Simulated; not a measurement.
(001) slabs of rocksalt KF: levels below vacuum by thickness and ending

Calculated with an electronic-structure code (density functional theory, PAW, plane waves); no spin–orbit coupling unless a column names it. Both faces alike, 1×1 cell, over 10 Å of vacuum, atoms relaxed with PBEsol at the bulk lattice; levels by HSE06 on a 4×4×1 mesh. Either level can be a surface state, most often on bare faces.

```tsv
ending	thickness as cut (Å)	top filled level below vacuum (eV)	lowest empty level below vacuum (eV)	gap (eV)	PBEsol gap (eV)
bare	8.0	7.44	0.53	6.90	5.34
bare	13.3	7.43	0.52	6.91	5.36
bare	23.9	7.45	0.52	6.93	5.37
```

Question: Estimate the row for the slab of 18.6 Å, ending bare.

Answer: The run gave: ending bare; thickness as cut (Å) 18.6; top filled level below vacuum (eV) 7.44; lowest empty level below vacuum (eV) 0.52; gap (eV) 6.92; PBEsol gap (eV) 5.37.

The levels of bare KF(001) are essentially converged at the thinnest slab: from 8.0 to 23.9 Å the gap only creeps up from 6.90 to 6.93 eV, whereas quantum confinement would make it shrink. The filled edge is easy to understand, since it derives from compact F 2p orbitals that overlap weakly and form a narrow band. The empty edge is more telling. A bulk-like conduction state in an alkali halide is diffuse and dispersive, and should fall noticeably as the slab thickens; its near constancy suggests a state bound at the surface. The steady alignment with vacuum fits a non-polar face, where each layer holds equal numbers of cations and anions and no dipole builds up with thickness.

The gap is nevertheless well below the measured bulk gap of KF. The likely main cause is that HSE06 includes too little long-range exact exchange for so weakly screening a fluoride, with a surface state at the empty edge probably lowering it further. The thickness independence is therefore better supported than the absolute gap.

Cost: 10 timed runs behind this (inputs of 2 to 20 atoms) needed 1.2 to 92 s of wall time each (median 13 s), on 2 to 8 threads of AMD EPYC 7R13 or Arm Neoverse V2, plus one NVIDIA GB200 or GB300 or H100 GPU for 6 of the runs. Among them: PBEsol single point (2 atoms), 1.2 s on 7 threads; HSE06 single point (5 runs, 2 to 20 atoms), 10 to 92 s each on 2 to 8 threads, plus one NVIDIA GB200 or GB300 or H100 GPU for 3 of the runs. This isn't a like-for-like benchmark. The hosts were shared, and the program was a development build.
